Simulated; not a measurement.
input.yaml

```yaml
crystal:
  lattice:
    - [0.0, 3.0070286961, 3.0070286961]
    - [3.0070286961, 0.0, 3.0070286961]
    - [3.0070286961, 3.0070286961, 0.0]
  atoms:
    - { symbol: As, position: [0.125, 0.125, 0.125] }
    - { symbol: As, position: [0.875, 0.875, 0.875] }
hamiltonian:
  xc: pbesol
  pseudopotentials:
    kind: paw
    paw:
      As: "pseudopotentials/As.paw"
basis:
  ecutwfc: 420
  fft_grid_basis: typed
kpoints:
  mp_grid: { grid: [15, 15, 15], shift: [0, 0, 0] }
magnetization:
  spin_polarized: false
scf:
  occupations: { method: fermi_dirac, width: 0.1 }
output:
  write_density: true
  write_potential: true
  elf: true
  volumetric_format: npy
```

Terminal output

```
Warning: the record states the generating functional pbe (its physics header spells it `PBE`), which answers neither for hamiltonian.xc's functional nor for the pbesol family's — results may be inconsistent (PPs are generated against a specific XC)
Engine: dft, x86_64-unknown-linux-gnu
Pseudopotentials: kind: paw
Pseudopotential: As, paw, valence charge 15, recommended cutoff 420 eV (normal) 
Functional definition: PBEsol
  exchange = pbesol_x
  correlation = pbesol_c
Crystal: 2 atoms, lattice volume = 54.380 Å³
Basis set: ecut = 420 eV, 1067 PW (Γ)
Bands: 19, of which v1, the nominal top of the filled ones, is band 15 counted from 1 (14 counted from 0)
Symmetry: 48 space group operations
Space group: Fd-3m (ITA 227), of the structure as read, at distance tolerance 3.8e-5 Å
k-points: 120 of 3375
Non-local potential: As, projectors of the file, l = 0: 2, l = 1: 2, l = 2: 3, l = 3: 1
PAW form: soft (Blöchl's): semilocal exchange-correlation on the pseudo side does not see the compensation charge
PAW frozen core: As, regenerated for the run's functional, and the local potential with it (the file was generated under x = pbe(κ = 0.804, μ = 0.2195149727645171), c = pbe(β = 0.06672455060314922))
PAW one-centre angular grid: As, 590 points (default); XC on 64 Gauss nodes
Initial density: superposition of atomic densities (neutral atoms: chi_scale 0, normalization atom), corrected by the library's trained network
Initial wavefunctions: pseudopotential atomic-orbital guess
Functional: x = pbesol(κ = 0.804, μ = 0.12345679012345678), c = pbesol(β = 0.046)
SCF iter   1: F=—  HF=-9625.285590 eV  |F-HF|=—  |Δ(HF+E_count)|=         —  Δρ=1.20e-3  dr2=6.82e-4  ethr=1.77e-3  ⟨swp⟩=5.5  Hψ=10524  notcnv=0
SCF iter   2: F=—  HF=-9625.285518 eV  |F-HF|=—  |Δ(HF+E_count)|=   7.26e-5  Δρ=4.25e-4  dr2=5.59e-5  ethr=2.27e-6  ⟨swp⟩=2.0  Hψ=5067  notcnv=0
SCF iter   3: F=—  HF=-9625.285216 eV  |F-HF|=—  |Δ(HF+E_count)|=   3.02e-4  Δρ=1.97e-4  dr2=2.95e-5  ethr=1.86e-7  ⟨swp⟩=2.0  Hψ=4146  notcnv=0
SCF iter   4: F=—  HF=-9625.285211 eV  |F-HF|=—  |Δ(HF+E_count)|=   4.53e-6  Δρ=3.61e-5  dr2=1.10e-6  ethr=9.85e-8  ⟨swp⟩=2.0  Hψ=4103  notcnv=0
iter 5 did not close the SCF: its close was put off for the readings that it lacked (scf_convergence_deferred on its scf_iter line)
SCF iter   5: F=-9625.285211 eV  HF=-9625.285211 eV  |F-HF|=9.47e-9  |Δ(HF+E_count)|=   1.38e-7  Δρ=4.48e-6  dr2=2.23e-8  ethr=3.66e-9  ⟨swp⟩=2.0  Hψ=2886  notcnv=0
SCF iter   6: F=-9625.285211 eV  HF=-9625.285211 eV  |F-HF|=2.73e-10  |Δ(HF+E_count)|=   1.26e-9  Δρ=5.00e-7  dr2=1.63e-10  ethr=7.44e-11  ⟨swp⟩=1.0  Hψ=6885  notcnv=0
SCF 1 converged in 6 iterations: F = -9625.285211 eV  dr2 = 1.63e-10
SCF converged after 6 iterations
Free energy (F): -9625.285211 eV
Harris-Foulkes:  -9625.285211 eV  (|F-HF|=2.73e-10)
Internal energy: -9625.249763 eV  (E = F + TS)
E sigma→0 (E₀):  -9625.267487 eV
Entropy (-TS):   -0.035448 eV (-17.724 meV/atom)
Fermi energy:    7.405874 eV
--- Per-component energies (eV) ---
  E_band       = -560.385133
  E_kinetic    = 203.634527
  E_local      = -3966.988879  (includes V_loc(G=0)·N_el)
  E_nonlocal   = -1337.586797
  E_hartree    = 2115.791000
  E_xc         = -156.438791
  E_vxc        = -157.017040  (∫ρ·V_xc dr)
  E_paw        = -3583.593462  (= ΣΔE_a)
  E_vpaw       = 465.990546  (= ΣTr[D̂ρ^β])
  E_aug_tail   = 0.000017  (compensation charges beyond the density's cutoff)
  E_ewald      = -2902.000236
  E_core_change = 1.932857  (= ΣΔE_core)
  E_smearing   = -0.035448  (= −TS)
  E_closure    = 0.000000  (closes the sum)
  Σ components = -9625.285211   (vs F -9625.285211, Δ=0.00e0)
--- Band table (eV; the first three rows and the last of 120) ---
  k-point 0: bands = ["-28.6991", "-28.6991", "-28.6991", "-28.6837", "-28.6837", "-28.6293", "-28.6293", "-28.6243", "-28.6243", "-28.6243", "-6.6022", "1.6114", "5.2175", "5.2175", "5.2175", "8.0020", "8.0020", "8.0020", "12.1121"]
  k-point 1: bands = ["-28.6996", "-28.6996", "-28.6988", "-28.6830", "-28.6830", "-28.6305", "-28.6305", "-28.6246", "-28.6232", "-28.6232", "-6.5615", "1.4010", "5.1524", "5.1524", "5.2584", "8.0911", "8.0964", "8.0964", "12.3292"]
  k-point 2: bands = ["-28.7009", "-28.7009", "-28.6979", "-28.6811", "-28.6811", "-28.6329", "-28.6329", "-28.6255", "-28.6213", "-28.6213", "-6.4408", "0.8671", "4.9883", "4.9883", "5.2806", "8.3378", "8.3378", "8.4192", "12.8881"]
  k-point 119: bands = ["-28.7124", "-28.7114", "-28.6716", "-28.6656", "-28.6589", "-28.6552", "-28.6522", "-28.6471", "-28.6101", "-28.6091", "-3.9334", "-3.4921", "2.5447", "2.8537", "8.1339", "8.7754", "10.4092", "10.5694", "14.3211"]
```

Run time: the run behind this (2 atoms in its input) took 2.1 s (wall time) on 2 threads of AMD EPYC 7B13 (Zen 3). The host was shared with other jobs. The program was a development build.
